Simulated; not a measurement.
Computed with DFT PBE, scalar-relativistic, plane waves, PAW. All cells share a 420 eV cutoff and Γ-centred k meshes spaced at most about 0.3 Å⁻¹ (about 0.25 or finer for metals, 2π included). No spin polarisation.

Each guess is relaxed in cell and atoms at zero pressure, on a coarse mesh first where it starts far from rest and then on a converged one. The steps can't lower the symmetry of the start, but it can rise. Energies are static (0 K, no zero-point motion).

Two unrelaxed guesses for PbF6:

Guess 1.

```yaml
crystal:
  lattice:
    - [-3.22352, 3.22352, 3.22352]
    - [3.22352, -3.22352, 3.22352]
    - [3.22352, 3.22352, -3.22352]
  atoms:
    - { symbol: Pb, position: [0.00000, 0.00000, 0.00000] }
    - { symbol: F, position: [0.00000, 0.29139, 0.29139] }
    - { symbol: F, position: [0.00000, 0.70861, 0.70861] }
    - { symbol: F, position: [0.29139, 0.00000, 0.29139] }
    - { symbol: F, position: [0.70861, 0.00000, 0.70861] }
    - { symbol: F, position: [0.29139, 0.29139, 0.00000] }
    - { symbol: F, position: [0.70861, 0.70861, 0.00000] }
```

Guess 2.

```yaml
crystal:
  lattice:
    - [-3.08070, 3.08070, 3.08070]
    - [3.08070, -3.08070, 3.08070]
    - [3.08070, 3.08070, -3.08070]
  atoms:
    - { symbol: Pb, position: [0.00000, 0.00000, 0.00000] }
    - { symbol: F, position: [0.00000, 0.70971, 0.70971] }
    - { symbol: F, position: [0.00000, 0.29029, 0.29029] }
    - { symbol: F, position: [0.70971, 0.00000, 0.70971] }
    - { symbol: F, position: [0.29029, 0.00000, 0.29029] }
    - { symbol: F, position: [0.70971, 0.70971, 0.00000] }
    - { symbol: F, position: [0.29029, 0.29029, 0.00000] }
```

**Question.** Do they relax into the same structure? If not, which is lower?

**Answer.** Yes. Both fall into one structure. Guess 1: Im-3m at 19.1 Å³/atom → Im-3m at 17.5 Å³/atom; Guess 2: Im-3m at 16.7 Å³/atom → Im-3m at 17.5 Å³/atom. Conventional cell: a = 6.261 Å. Around Pb lie 6 F at 2.08 Å; F is surrounded by 1 Pb at 2.08 Å and 1 F at 2.11 Å.

Space group Im-3m (No. 229). a = 6.261 Å, b = 6.261 Å, c = 6.261 Å, α = 90.00°, β = 90.00°, γ = 90.00°
| atom | site | symmetry | x | y | z |
| --- | --- | --- | --- | --- | --- |
| Pb | 2a | m-3m | 0.0000 | 0.0000 | 0.0000 |
| F | 12e | 4m.m | 0.6684 | 0.0000 | 0.0000 |

Ends held by symmetry can be saddle points. Spin–orbit coupling, which can matter for Pb, is left out.
